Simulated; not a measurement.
Input, command and steps of a relaxation.

```yaml
crystal:
  lattice:
    - [5.3787649805, -0.4412287401, -0.7111627769]
    - [-0.4412287401, 7.7195403378, -0.3560143647]
    - [-0.7111627769, -0.3560143647, 6.9820978229]
  atoms:
    - { symbol: Sc, position: [0.3295223287, 0.0481388455, 0.9735705359] }
    - { symbol: Sc, position: [0.4025753209, 0.4718245015, 0.0884272574] }
    - { symbol: Sc, position: [0.4478955703, 0.9565558224, 0.5352573794] }
    - { symbol: Sc, position: [0.0349171766, 0.5584739213, 0.4067146074] }
    - { symbol: Sc, position: [0.4739555182, 0.3633894558, 0.6472380212] }
    - { symbol: Sc, position: [0.810411582, 0.8956980133, 0.2358918165] }
    - { symbol: Sc, position: [0.9709265835, 0.2433531565, 0.6843062268] }
    - { symbol: Sc, position: [0.9009290066, 0.6542435794, 0.8520968529] }
    - { symbol: Cu, position: [0.7855564198, 0.9979806673, 0.8838255859] }
    - { symbol: Cu, position: [0.8135651613, 0.3160454823, 0.0228217875] }
    - { symbol: Cu, position: [0.997716646, 0.8872158796, 0.6220906724] }
    - { symbol: Cu, position: [0.1395935688, 0.2175886998, 0.2992889801] }
    - { symbol: Cu, position: [0.645050075, 0.2377692432, 0.324061883] }
    - { symbol: Cu, position: [0.272241867, 0.7746146931, 0.181093414] }
    - { symbol: Cu, position: [0.5916654456, 0.6504754623, 0.4681807201] }
    - { symbol: Cu, position: [0.3850402663, 0.7118323941, 0.7944018596] }
  symmetry: { detect: false }
basis:
  ecutwfc: 420
kpoints:
  mp_grid: { grid: [4, 3, 3] }
hamiltonian:
  xc: pbe
scf:
  occupations: { method: gaussian, width: 0.1 }
  lower_state_search: "off"
output:
  forces: true
  stress: true
  eigenvalues: true
relax:
  adjacent_minimum: "off"
  f_tol: 0.04
  max_steps: 25
  cell: { stress_tol: 0.3 }
```

```bash
dft run input.yaml --threads 4 --pin off --max-ram 9216MiB --backend cpu --events-out ev --progress --plain --runs-dir out
```

Theory: DFT PBE, scalar-relativistic, plane waves, PAW.

Of 5 frames 4 are shown, positions in Å and forces in eV/Å; the SCF threshold varies from step to step. Steps run on the plane waves of an earlier cell, with a Pulay correction in the pressure. The basis is chosen afresh for the last frame, the zero of the energies, and at times for earlier ones too; energy and pressure can step there, also at an unchanged geometry. Where two frames share a geometry here, they differ by under 2 meV/atom and 0.3 GPa.

```xyz
16
Lattice="5.3788 -0.4412 -0.7112 -0.4412 7.7195 -0.3560 -0.7112 -0.3560 6.9821" Properties=species:S:1:pos:R:3:forces:R:3 pbc="T T T" step=1 free_energy_over_end_meV_per_atom=3.37 pressure_GPa=0.02
Sc    1.0588   -0.1204    6.5461    0.0062    0.0331    0.1010
Sc    1.8943    3.4332    0.1631   -0.0139   -0.0720    0.0405
Sc    1.6064    6.9960    3.0781   -0.0382    0.0773   -0.1214
Sc   -0.3478    4.1510    2.6161    0.0732   -0.1212   -0.0221
Sc    1.9287    2.3657    4.0526    0.0387    0.0540   -0.0112
Sc    3.7960    6.4728    0.7518    0.0013    0.1392   -0.0076
Sc    4.6284    1.2066    4.0008   -0.0114   -0.0233   -0.0918
Sc    3.9512    4.3496    5.0758    0.0097    0.0193    0.1094
Cu    3.1564    7.0427    5.2570    0.0004    0.0299   -0.0008
Cu    4.2203    2.0726   -0.5317    0.0459   -0.0189    0.0367
Cu    4.5326    6.1872    3.3181   -0.0726   -0.0298    0.0445
Cu    0.4420    1.5115    1.9129   -0.0187   -0.0311   -0.0432
Cu    3.1342    1.4355    1.7192   -0.0511    0.0070    0.0282
Cu    0.9938    5.7951    0.7950    0.1120    0.0325   -0.0411
Cu    2.5625    4.5936    2.6165   -0.0696   -0.0567   -0.0247
Cu    1.1920    5.0423    5.0193   -0.0120   -0.0392    0.0036
16
Lattice="5.4431 -0.4612 -0.6974 -0.4796 7.6900 -0.3644 -0.7091 -0.3614 6.9200" Properties=species:S:1:pos:R:3:forces:R:3 pbc="T T T" step=2 free_energy_over_end_meV_per_atom=1.05 pressure_GPa=0.09
Sc    1.0773   -0.1177    6.5057   -0.0449   -0.1016   -0.0267
Sc    1.8992    3.3719    0.1571   -0.0114    0.1593    0.0589
Sc    1.5840    6.9675    3.0245   -0.0578   -0.0148   -0.0216
Sc   -0.3515    4.0992    2.5855   -0.0101    0.1387   -0.0483
Sc    1.9551    2.3499    4.0259    0.0148   -0.0275   -0.0414
Sc    3.8216    6.4668    0.7430   -0.0050   -0.0008    0.0562
Sc    4.6829    1.1778    3.9391    0.0348   -0.0442    0.0631
Sc    3.9743    4.3178    5.0709    0.0372   -0.0259   -0.0375
Cu    3.1567    7.0044    5.1950   -0.0178    0.0262   -0.0319
Cu    4.2748    2.0573   -0.5195   -0.0050   -0.0291    0.0228
Cu    4.5592    6.1289    3.2922   -0.0212   -0.0434    0.0236
Cu    0.4419    1.4977    1.8897    0.0383   -0.0032   -0.0226
Cu    3.1553    1.4171    1.7114   -0.0305    0.0213    0.0152
Cu    1.0166    5.7543    0.7686    0.0919   -0.0190   -0.0315
Cu    2.5793    4.5523    2.5833   -0.0117    0.0074    0.0027
Cu    1.1737    5.0018    4.9696   -0.0016   -0.0435    0.0191
16
Lattice="5.4748 -0.4670 -0.7067 -0.4899 7.6958 -0.3681 -0.7276 -0.3659 6.9033" Properties=species:S:1:pos:R:3:forces:R:3 pbc="T T T" step=3 free_energy_over_end_meV_per_atom=0.24 pressure_GPa=-0.12
Sc    1.0638   -0.1368    6.4851   -0.0063   -0.0273    0.0070
Sc    1.9164    3.3855    0.1609    0.0051    0.0526   -0.0067
Sc    1.5547    6.9672    3.0060   -0.0143    0.0067   -0.0006
Sc   -0.3685    4.1273    2.5478    0.0034   -0.0294    0.0580
Sc    1.9631    2.3435    4.0043   -0.0404   -0.0158   -0.0200
Sc    3.8394    6.4848    0.7395   -0.0269    0.0133    0.0190
Sc    4.7085    1.1557    3.9231   -0.0009    0.0352    0.0017
Sc    3.9870    4.3023    5.0529    0.0095   -0.0108   -0.0202
Cu    3.1445    6.9977    5.1672   -0.0065   -0.0009   -0.0452
Cu    4.2910    2.0482   -0.5262   -0.0219   -0.0123    0.0024
Cu    4.5619    6.1133    3.2798   -0.0091   -0.0324    0.0128
Cu    0.4426    1.5066    1.8752    0.0414    0.0155   -0.0216
Cu    3.1639    1.4174    1.7036   -0.0024    0.0167    0.0125
Cu    1.0377    5.7601    0.7496    0.0532   -0.0238   -0.0215
Cu    2.5780    4.5538    2.5724    0.0104    0.0301    0.0148
Cu    1.1606    4.9839    4.9492    0.0056   -0.0172    0.0072
16
Lattice="5.4836 -0.4721 -0.7060 -0.4972 7.7027 -0.3665 -0.7311 -0.3655 6.8766" Properties=species:S:1:pos:R:3:forces:R:3 pbc="T T T" step=5 free_energy_over_end_meV_per_atom=0.00 pressure_GPa=0.09
Sc    1.0590   -0.1394    6.4645   -0.0126   -0.0074   -0.0048
Sc    1.9389    3.3938    0.1610    0.0053    0.0048    0.0164
Sc    1.5172    6.9930    2.9763   -0.0060   -0.0077   -0.0063
Sc   -0.3755    4.1335    2.5434    0.0102   -0.0118    0.0030
Sc    1.9531    2.3484    3.9825    0.0100    0.0092    0.0033
Sc    3.8451    6.5172    0.7407   -0.0006    0.0039   -0.0046
Sc    4.7069    1.1526    3.9129    0.0170   -0.0171    0.0057
Sc    3.9905    4.2814    5.0488    0.0155   -0.0087   -0.0030
Cu    3.1186    6.9698    5.1129   -0.0022    0.0018    0.0295
Cu    4.2773    2.0096   -0.5275    0.0025    0.0236    0.0002
Cu    4.5631    6.0943    3.2766    0.0002    0.0237   -0.0144
Cu    0.4655    1.5270    1.8521   -0.0239    0.0039   -0.0080
Cu    3.1677    1.4267    1.7039   -0.0074    0.0018    0.0067
Cu    1.0668    5.7522    0.7346    0.0023    0.0152    0.0063
Cu    2.5799    4.5866    2.5848   -0.0164   -0.0325   -0.0329
Cu    1.1567    4.9829    4.9299    0.0061   -0.0027    0.0029
```

It took 66 s on 4 threads of Intel(R) Xeon(R) 6975P-C (Granite Rapids) (shared host), peak memory 1.5 GiB.

The k mesh is coarse.